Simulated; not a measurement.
Theory: DFT PBE, scalar-relativistic, plane waves, PAW. All cells share a 420 eV cutoff and Γ-centred k meshes spaced about 0.3 Å⁻¹ or finer (0.25 for metals, 2π included). No spin polarisation.

Relaxed forms of BeTeS4:

Cell 1. Space group I-4 (No. 82), tetragonal, a = 5.864 Å, c = 8.938 Å. Be has 4 S at 2.09 Å; around Te lie 4 S at 2.36 Å; S is surrounded by 1 Be at 2.09 Å and 1 Te at 2.36 Å.

Cell 2. Space group I222 (No. 23), orthorhombic, a = 5.845 Å, b = 7.008 Å, c = 9.656 Å. Be has 4 S at 2.15 Å and 2 Te at 2.92 Å; Te has 4 S at 2.33 Å and 2 Be at 2.92 Å; S is surrounded by 1 Be at 2.15 Å and 1 Te at 2.33 Å.

Cell 3. Space group P2/c (No. 13), monoclinic, a = 6.863 Å, b = 7.660 Å, c = 7.605 Å, β = 116.8°. Be has 4 S at 2.09–2.10 Å; Te has 2 S at 2.35 Å; S on its first site has 1 Be at 2.09 Å and 1 Te at 2.35 Å; S on its second site has 1 S at 2.03 Å and 1 Be at 2.10 Å.

Their energies and Kohn–Sham gaps, in order of energy:

| row | ΔE (meV/atom) | gap on mesh (eV) |
| --- | --- | --- |
| a | 0 | none |
| b | 129 | 1.14 |
| c | 158 | 1.34 |

Question: Which row belongs to which cell?

Answer: Row a is cell 3, row b is cell 1, row c is cell 2. Counting S atoms around Be and Te (those within 1.25 times the shortest such distance or 1.15 times the sum of covalent radii, 1.27 where that leaves under three): cell 1 (I-4, 25.6 Å³/atom) has Be 4, Te 4; cell 2 (I222, 33.0 Å³/atom) has Be 4, Te 4; cell 3 (P2/c, 29.7 Å³/atom) has Be 4, Te 2 and S–S pairs (shortest 2.03 Å).

Gaps are read on each cell's k mesh and can be smaller between its points; Kohn–Sham gaps at this level usually fall short of measured ones, and a small gap can close altogether. Weakly bound directions are ill-defined at this level, which has no dispersion term (I222, P2/c), and this can change margins and order among such cells. Spin–orbit coupling, which can matter for Te, is left out. The zero gap of P2/c may come from the functional, which often closes small gaps, or the cell may be a true semimetal. Cells relaxed within their symmetry can be saddle points.

Timing: 3 of the runs behind this (PBE cell relaxation; inputs of 6 to 12 atoms) took 55 s to 3.6 min of wall time each, on 1 to 4 threads of AMD EPYC 7R43 (Zen 3). Launch command of the longest: `dft run input.yaml --threads 1 --pin off --max-ram 2560MiB --backend cpu --events-out ev --progress --plain --runs-dir out`. The hosts were shared, and the program was a development build.
